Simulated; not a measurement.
Pd, bcc: geometry optimisation

These are results of an electronic-structure code, DFT, PBEsol, plane waves (420 eV) with PAW, scalar-relativistic, not measurements. (PAW data from PBE, frozen cores regenerated.)

k-point mesh 14×14×14, Fermi-Dirac smearing 0.05 eV, starting moments 0.50 μB. Cell and atoms relax.

Starting structure:

```yaml
crystal:
  lattice:
    - [-1.543668153, 1.543668153, 1.543668153]
    - [1.543668153, -1.543668153, 1.543668153]
    - [1.543668153, 1.543668153, -1.543668153]
  atoms:
    - { symbol: Pd, position: [0.0, 0.0, 0.0], spin: 0.5 }
hamiltonian:
  xc: pbesol
  pseudopotentials:
    kind: paw
    paw:
      Pd: "pseudopotentials/Pd.paw"
basis:
  ecutwfc: 420
  fft_grid_basis: typed
kpoints:
  mp_grid: { grid: [14, 14, 14], shift: [0, 0, 0] }
magnetization:
  spin_polarized: true
scf:
  occupations: { method: fermi_dirac, width: 0.05 }
relax:
  max_steps: 60
  f_tol: 0.01
  cell: {}
output:
  write_density: true
  write_potential: true
  elf: true
  volumetric_format: npy
```

**Question.** What cell does the relaxation end in?

**Answer.** Im-3m with a = 3.085 Å; 14.68 Å³ per atom against 14.71 at the start (-0.2 %).

**Question.** How much energy does the relaxation gain?

**Answer.** 0.1 meV per atom.

Path of the relaxation (the plane waves are chosen anew near the end, which can shift the energy a little):

| step | E − E(final) (meV/atom) | V (Å³/atom) | P (GPa) | max force (eV/Å) |
| --- | --- | --- | --- | --- |
| 0 | 0.05 | 14.714 | -0.47 | 0.000 |
| 1 | 0.01 | 14.654 | 0.33 | 0.000 |
| 2 | -0.01 | 14.678 | 0.00 | 0.000 |
| 3 | 0.00 | 14.678 | 0.00 | 0.000 |

**Question.** Which magnetic state does it end in?

**Answer.** non-magnetic.

The PBEsol relaxation behind this took 5.7 s of wall time on 2 threads (processor not recorded). The program was a development build.
